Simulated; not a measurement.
Computed with an electronic-structure code, DFT PBE, scalar-relativistic, plane waves, PAW. All cells share a 420 eV cutoff and Γ-centred k meshes spaced at most about 0.3 Å⁻¹ (about 0.25 or finer for metals, 2π included). Spin is collinear in cells that carry moments; the others ran without spin or lost their moments.

Temperature and zero-point effects are left out.

Question: Which of these relaxed structures of TePtSe3 is the lowest in energy?
A.
(parallel moments up to 0.8 μB)
```
Te Pt Se
1.0
     5.29144    0.00000    0.00000
     0.00000    5.29144    0.00000
     0.00000    0.00000    5.29144
Te Pt Se
1 1 3
Direct
  0.50000 0.50000 0.50000
  0.00000 0.00000 0.00000
  0.00000 0.50000 0.50000
  0.50000 0.00000 0.50000
  0.50000 0.50000 0.00000
```

B.
(no moments)
```
Te Pt Se
1.0
     3.27059    1.88827    3.39930
    -3.27059    1.88827    3.39930
     0.00000   -3.77655    3.39930
Te Pt Se
1 1 3
Direct
  0.50000 0.50000 0.50000
  0.00000 0.00000 0.00000
  0.08410 0.50000 0.91590
  0.91590 0.08410 0.50000
  0.50000 0.91590 0.08410
```

Answer: B. The other, A, lies 0.98 eV/atom higher. Forms: B R32; A cubic perovskite type, Pm-3m. Counting Se atoms around Pt and Te (those within 1.25 times the shortest such distance or 1.15 times the sum of covalent radii; the shortest distance is added where it is long for a bond): B has Te 3, Pt 6; A has Te 6, Pt 12 from 3.7 Å. Both come from invented guesses. The lowest form computed isn't among them: it has space group P4mm (No. 99), 32.4 Å³/atom and lies 8 meV/atom below the best shown. Even the lowest of the cells shown lies +0.21 eV/atom against the elements.

Spin–orbit coupling, which can matter for Pt and Te, is left out. Another magnetic order may lie lower. Cells relaxed within their symmetry can be saddle points. Some candidate types were left out of the draw beforehand, so a known form may be missing.
